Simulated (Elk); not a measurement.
**A metal with nuclear charge 19.31 (K–Ca)**

In a virtual crystal each site holds one averaged atom with a fractional nuclear charge, a model of a random alloy or of doping without local disorder.

Elk 11.2.3 (with local patches), all-electron APW+lo, PBE, scalar-relativistic bands, R·Kmax = 7.5, lmax = 8, energies extrapolated to zero smearing, Fermi–Dirac smearing of 0.054 eV, spheres of 2.60 bohr, meshes bcc 11×11×11, fcc 11×11×11, hcp 10×10×6; all structures at 56.28 Å³/atom, hcp at c/a = 1.62. For eight real non-magnetic metals such differences agreed with a second LAPW code within 2 meV/atom on the same meshes, but the meshes themselves leave up to 10 meV/atom. N(EF) comes from the interpolated density of states. The volume was set, not relaxed.

(1) Which structure is lowest at this volume?

Answers

(1) fcc, 3 meV/atom below hcp, too close to call on these meshes:

```csv
structure,"E − E(bcc, no spin) (meV/atom)","N(EF), interpolated DOS (states/eV/atom)"
bcc,0.0,0.90
fcc,-4.2,0.87
hcp,-1.3,0.87
```

Cost: 3 timed runs behind this needed 6.7 to 19 s of wall time each, on one thread of Intel Xeon 6975P-C (Granite Rapids). Launch command: `OMP_NUM_THREADS=1 elk`. The hosts were shared, so the times are rough.
